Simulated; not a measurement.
SiC:

```xyz
2
Lattice="0.0000 2.4175 2.4175 2.4175 0.0000 2.4175 2.4175 2.4175 0.0000" Properties=species:S:1:pos:R:3 pbc="T T T"
Si    0.0000    0.0000    0.0000
C     2.4175    2.4175    2.4175
```

The cell was built by a generator and needn't be a form met in nature.

Base run:

```yaml
Program: an electronic-structure code
Functional: PBEsol
Potentials_or_basis: built-in PAW
Cutoff: "420 eV (not typed: the program's choice for these potentials)"
k_mesh: 10 × 10 × 10
Occupations: fermi-dirac, width 0.05 eV
Spin: no spin polarisation
```

Its results: band gap on the k mesh none (metal or under the smearing width); pressure -41.2 GPa.

After a change of settings the same cell gave: band gap on the k mesh none (metal or under the smearing width); pressure -37.3 GPa. Which change was it?
A. functional from PBEsol to revPBE
B. functional from PBEsol to r2SCAN; cutoff from 420 eV (not typed: the program's choice for these potentials) to 500 eV (not typed: the program's choice for these potentials)
C. functional from PBEsol to BLYP
D. functional from PBEsol to LDA

A.

revPBE binds less tightly than PBEsol, so the same cell stands under more pressure.

Caveats: the pressure on the cell as given is tens of GPa; the PAW data sets come from PBE, with cores solved anew for the run's functional, which leaves a small shift of forces and pressure.

Runs at the PBE level aren't shown here.

Time and hardware: 6 timed runs behind this (inputs of 2 atoms) took 0.85 to 2.5 s of wall time each (median 0.89 s), on 2 threads of Arm Neoverse V2. Among them: LDA band structure, 0.85 s; PBEsol band structure, 0.86 s; revPBE band structure, 0.89 s; BLYP band structure, 0.95 s; r2SCAN band structure, 2.5 s. This isn't a like-for-like benchmark. The hosts were shared, and the program was a development build.
